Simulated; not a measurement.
Rocksalt RbH (r2SCAN geometry), in the program:

```cif
data_structure
_symmetry_space_group_name_H-M 'Fm-3m'
_symmetry_Int_Tables_number 225
_cell_length_a 6.0042
_cell_length_b 6.0042
_cell_length_c 6.0042
_cell_angle_alpha 90.000
_cell_angle_beta 90.000
_cell_angle_gamma 90.000
_cell_volume 216.46
loop_
_atom_site_label
_atom_site_type_symbol
_atom_site_symmetry_multiplicity
_atom_site_Wyckoff_symbol
_atom_site_fract_x
_atom_site_fract_y
_atom_site_fract_z
_atom_site_occupancy
Rb1 Rb 4 a 0.00000 0.00000 0.00000 1
H1 H 4 b 0.50000 0.00000 0.00000 1
```

G0W0@PBE with 203 empty bands, a screening cutoff of 140 eV and a 4×4×4 mesh (PAW, contour deformation) gives 5.022 eV over the mesh points, from a PBE gap of 2.910 eV; it sums over 208 bands with 181 plane waves in the screening and a wave cutoff of 420 eV. G0W0 values are finite-basis, finite-mesh values. The values are computed, spin-unpolarised, and not measurements.

(1) Estimate the gap with mesh 6×6×6, empty bands 87, screening cutoff 80 eV.

(2) Estimate the gap with starting point LDA.

## Answers

(1) 4.940 eV (-0.082 eV), from a Kohn-Sham gap of 2.911 eV.

(2) 4.810 eV (-0.212 eV), from a Kohn-Sham gap of 2.523 eV.

Run times: 3 timed runs behind this (inputs of 2 atoms) needed 15 to 20 s of wall time each, on 2 threads (processor not recorded). The program was a development build.
